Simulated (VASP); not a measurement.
# WS₂: band structure

WS₂, P6_3/mmc (no. 194), 6 atoms in the cell. SCAN; PAW potentials W_sv, S (PBE set).

What the run is for: bands; k points a path segment: 32; Route: KPOINTS_OPT.

## Input

INCAR:
```
METAGGA = SCAN
ISMEAR = 0
SIGMA = 0.03
LWAVE = False
LCHARG = False
NBANDS = 52
PREC = Accurate
LASPH = True
LREAL = False
ALGO = Normal
EDIFF = 1E-7
NELM = 120
GGA_COMPAT = False
ENCUT = 520
EFERMI = MIDGAP
LMAXMIX = 6
LMIXTAU = True
KPAR = 2
```

KPOINTS:
```
Automatic mesh
0
Gamma
  10 10 3
  0 0 0
```

KPOINTS_OPT:
```
path GMKGALHA,LM,KH
32
line-mode
reciprocal
 0.0000000000  0.0000000000  0.0000000000  G
 0.5000000000  0.0000000000  0.0000000000  M

 0.5000000000  0.0000000000  0.0000000000  M
 0.3333333333  0.3333333333  0.0000000000  K

 0.3333333333  0.3333333333  0.0000000000  K
 0.0000000000  0.0000000000  0.0000000000  G

 0.0000000000  0.0000000000  0.0000000000  G
 0.0000000000  0.0000000000  0.5000000000  A

 0.0000000000  0.0000000000  0.5000000000  A
 0.5000000000  0.0000000000  0.5000000000  L

 0.5000000000  0.0000000000  0.5000000000  L
 0.3333333333  0.3333333333  0.5000000000  H

 0.3333333333  0.3333333333  0.5000000000  H
 0.0000000000  0.0000000000  0.5000000000  A

 0.5000000000  0.0000000000  0.5000000000  L
 0.5000000000  0.0000000000  0.0000000000  M

 0.3333333333  0.3333333333  0.0000000000  K
 0.3333333333  0.3333333333  0.5000000000  H
```

POSCAR:
```
WS2
1.0
    3.1800000000      0.0000000000      0.0000000000
   -1.5900000000      2.7539607840      0.0000000000
    0.0000000000      0.0000000000     12.5000000000
W S
2 4
Direct
    0.6666666667      0.3333333333      0.7500000000
    0.3333333333      0.6666666667      0.2500000000
    0.6666666667      0.3333333333      0.3750000000
    0.3333333333      0.6666666667      0.8750000000
    0.6666666667      0.3333333333      0.1250000000
    0.3333333333      0.6666666667      0.6250000000
```

Commands:
```
cat potpaw_PBE.64/W_sv/POTCAR potpaw_PBE.64/S/POTCAR > POTCAR
mpirun -np 2 vasp_std > vasp.out
```

## Result

- Smallest gap over path and mesh (eV): 1.185
- Fermi level (eV): 7.518

Limits: SCAN gaps are mostly well below measured ones; spin-orbit coupling is off, though it shifts bands of the heavy elements by a tenth of an eV or more.

VASP 6.6.1 took 807 s on 2 cores (Intel Xeon 6975P-C (Granite Rapids)), a shared host.
